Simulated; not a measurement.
Input

```yaml
crystal:
  lattice:
    - [-2.9773321013, 2.9790067394, 1.6030901642]
    - [2.9790067394, -2.9773321013, 1.6030901642]
    - [2.9770686044, 2.9770686044, -1.600020461]
  atoms:
    - { symbol: Sn, position: [2.31878e-05, 0.9999768122, 0.0] }
    - { symbol: Sn, position: [0.7499768122, 0.2500231878, 0.5] }
hamiltonian:
  xc: pbe
  pseudopotentials:
    kind: paw
    paw:
      Sn: "pseudopotentials/Sn.paw"
basis:
  ecutwfc: 420
  fft_grid_basis: typed
kpoints:
  mp_grid: { grid: [11, 11, 8], shift: [0, 0, 0] }
magnetization:
  spin_polarized: false
scf:
  occupations: { method: methfessel_paxton, width: 1.0 }
  lower_state_search: "off"
output:
  stress: true
  write_density: true
  write_potential: true
  elf: true
  volumetric_format: npy
```

and its output:

```
band count auto-derived: 20 (N_el = 28.0; filled up to band 14; 18 by the electrons, moments and atoms)
Engine: dft, x86_64-unknown-linux-gnu
Pseudopotentials: kind: paw
Pseudopotential: Sn, paw, valence charge 14, recommended cutoff 420 eV (normal) 
Functional definition: PBE
  parameter kappa = 0.804
  parameter beta = 0.06672455060314922
  exchange = pbe_x(kappa = kappa, mu = beta*pi^2/3)
  correlation = pbe_c(beta = beta)
Crystal: 2 atoms, lattice volume = 56.869 Å³
Basis set: ecut = 420 eV, 1113 PW (Γ)
Bands: 20, of which v1, the nominal top of the filled ones, is band 14 counted from 1 (13 counted from 0)
Symmetry: 4 space group operations
Space group: C2/c (ITA 15), of the structure as read, at distance tolerance 3.8e-5 Å
k-points: 270 of 968
Non-local potential: Sn, projectors of the file, l = 0: 2, l = 1: 2, l = 2: 2, l = 3: 2
PAW form: soft (Blöchl's): semilocal exchange-correlation on the pseudo side does not see the compensation charge
PAW one-centre angular grid: Sn, 590 points (default); XC on 64 Gauss nodes
Initial density: superposition of atomic densities (neutral atoms: chi_scale 0, normalization atom), corrected by the library's trained network
Initial wavefunctions: pseudopotential atomic-orbital guess
Functional: x = pbe(κ = 0.804, μ = 0.2195149727645171), c = pbe(β = 0.06672455060314922)
SCF iter   1: F=—  HF=-12048.339196 eV  |F-HF|=—  |Δ(HF+E_count)|=         —  Δρ=8.77e-4  dr2=2.86e-4  ethr=1.77e-3  ⟨swp⟩=5.1  Hψ=24873  notcnv=0
SCF iter   2: F=—  HF=-12048.337982 eV  |F-HF|=—  |Δ(HF+E_count)|=   1.21e-3  S|Δr|=    0.00e0  Δρ=5.56e-4  dr2=1.39e-4  ethr=1.02e-6  ⟨swp⟩=2.3  Hψ=11851  notcnv=0
SCF iter   3: F=—  HF=-12048.338026 eV  |F-HF|=—  |Δ(HF+E_count)|=   4.42e-5  S|Δr|=    0.00e0  Δρ=2.48e-4  dr2=2.60e-5  ethr=4.96e-7  ⟨swp⟩=2.2  Hψ=8947  notcnv=0
SCF iter   4: F=—  HF=-12048.338041 eV  |F-HF|=—  |Δ(HF+E_count)|=   1.45e-5  S|Δr|=    0.00e0  Δρ=9.46e-5  dr2=3.30e-6  ethr=9.28e-8  ⟨swp⟩=2.0  Hψ=6501  notcnv=0
SCF iter   5: F=—  HF=-12048.338039 eV  |F-HF|=—  |Δ(HF+E_count)|=   2.07e-6  S|Δr|=    0.00e0  Δρ=2.69e-5  dr2=3.00e-7  ethr=1.18e-8  ⟨swp⟩=2.0  Hψ=8697  notcnv=0
SCF iter   6: F=-12048.338038 eV  HF=-12048.338038 eV  |F-HF|=5.31e-10  |Δ(HF+E_count)|=   1.12e-7  S|Δr|=    0.00e0  Δρ=2.07e-6  dr2=1.45e-9  ethr=3.57e-10  ⟨swp⟩=10.3  Hψ=40435  notcnv=0
SCF 1 converged in 6 iterations: F = -12048.338038 eV  dr2 = 1.45e-9
SCF converged after 6 iterations
Stability not checked: this state was not tested for a lower state beside it, because cold or Methfessel-Paxton smearing, or corrected tetrahedra, fill the levels in a way that the test cannot read (fill_not_monotonic; see scf.lower_state_search)
Free energy (F): -12048.338038 eV
Harris-Foulkes:  -12048.338038 eV  (|F-HF|=5.31e-10)
Internal energy: -12048.357730 eV  (E = F + TS)
E sigma→0 (E₀):  -12048.342961 eV
Entropy (-TS):   0.019691 eV (9.846 meV/atom)
Fermi energy:    10.039877 eV
--- Per-component energies (eV) ---
  E_band       = -181.693096
  E_kinetic    = 372.203451
  E_local      = -1764.059259  (includes V_loc(G=0)·N_el)
  E_nonlocal   = -64.892760
  E_hartree    = 1088.132387
  E_xc         = -764.850600
  E_vxc        = -191.673365  (∫ρ·V_xc dr)
  E_paw        = -8271.986317  (= ΣΔE_a)
  E_vpaw       = -709.537154  (= ΣTr[D̂ρ^β])
  E_aug_tail   = -0.000001  (compensation charges beyond the density's cutoff)
  E_ewald      = -2642.904631
  E_smearing   = 0.019691  (= −TS)
  E_closure    = -0.000000  (closes the sum)
  Σ components = -12048.338038   (vs F -12048.338038, Δ=0.00e0)
--- Stress (GPa, compression-positive) ---
       -0.059246       0.004929      -0.019395
        0.004929      -0.059246      -0.019395
       -0.019395      -0.019395      -0.062077
  P = ⅓ Tr σ = -0.0602 GPa (-0.602 kbar)
--- Band table (eV; the first three rows and the last of 270) ---
  k-point 0: bands = ["-11.5376", "-11.4772", "-11.4283", "-11.4274", "-11.2885", "-11.2885", "-11.2798", "-11.2798", "-11.2098", "-11.1135", "-0.7396", "6.1727", "8.1572", "8.1584", "13.0582", "15.9544", "15.9547", "16.7627", "16.8676", "19.5540"]
  k-point 1: bands = ["-11.5263", "-11.4787", "-11.4347", "-11.4183", "-11.2938", "-11.2833", "-11.2774", "-11.2759", "-11.2162", "-11.1247", "-0.6058", "5.3122", "8.3157", "8.7807", "13.6706", "14.9249", "15.2438", "16.7052", "16.8276", "20.2486"]
  k-point 2: bands = ["-11.4941", "-11.4812", "-11.4493", "-11.3930", "-11.3111", "-11.2733", "-11.2718", "-11.2646", "-11.2337", "-11.1541", "-0.2046", "3.8995", "8.7866", "9.6426", "13.3691", "13.9153", "15.3403", "16.3822", "16.5168", "19.9084"]
  k-point 269: bands = ["-11.4857", "-11.4857", "-11.3140", "-11.3140", "-11.3027", "-11.3027", "-11.2825", "-11.2825", "-11.2751", "-11.2751", "2.5333", "2.5333", "5.5787", "5.5787", "15.1618", "15.1618", "18.7025", "18.7025", "22.1423", "22.1423"]
```

Command:

```sh
dft run input.yaml --threads 1 --pin off --max-ram 3584MiB --backend cpu --events-out ev --progress --plain --runs-dir out
```

On 1 thread of Intel(R) Xeon(R) Platinum 8259CL CPU @ 2.50GHz (Skylake/Cascade Lake) (shared host) this took about 27 s of wall time and 27 s of CPU time.
